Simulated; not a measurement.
This Li3Pb structure is the end of a relaxation. The cell was found from a structure generator's guess, not taken from experiment.

Computed with an electronic-structure code, DFT PBE, scalar-relativistic, plane waves, PAW. Cutoff 420 eV, Γ-centred mesh, Gaussian smearing, no spin polarisation.

```
Li Pb
1.0
     5.37106    0.00000    0.00000
     0.00000    5.37106    0.00000
     0.00000    0.00000    5.37106
Li Pb
6 2
Direct
  0.25000 0.50000 0.00000
  0.75000 0.50000 0.00000
  0.00000 0.25000 0.50000
  0.00000 0.75000 0.50000
  0.50000 0.00000 0.25000
  0.50000 0.00000 0.75000
  0.00000 0.00000 0.00000
  0.50000 0.50000 0.50000
```

The zero of energy is the elements' standard structures at the same level; no fitted shifts are applied.

Q: Find its symmetry and describe it.

A: Pm-3n (No. 223), the A15 type. Conventional cell: a = 5.371 Å. Li has 2 Li at 2.69 Å, 4 Pb at 3.00 Å and 8 Li at 3.29 Å; Pb has 12 Li at 3.00 Å.

Q: What is its formation energy per atom?

A: −0.28 eV/atom. A negative formation energy is needed for stability but isn't enough: competing phases decide.

Q: Is it a metal?

A: Yes, bands cross the Fermi level on the 8×8×8 mesh.

The last run used an 8×8×8 mesh for its 8-atom cell and Gaussian smearing of 0.10 eV. These runs have no spin–orbit coupling, which can matter for Pb. A later test with randomly moved atoms led to a structure 12 meV/atom lower, so this end is a saddle point or a shallow minimum.

Wall time of the runs with 8 atoms in the input, where recorded: PBE single point, 1.1 s; PBE cell relaxation, 7.5 s. They ran on 4 threads of Arm Neoverse V1. Launch command: `dft run input.yaml --threads 4 --pin off --max-ram 8192MiB --backend cpu --events-out ev --progress --plain --runs-dir out`. The times give a sense of scale, and aren't a controlled comparison. The hosts were shared, and the program was a development build.
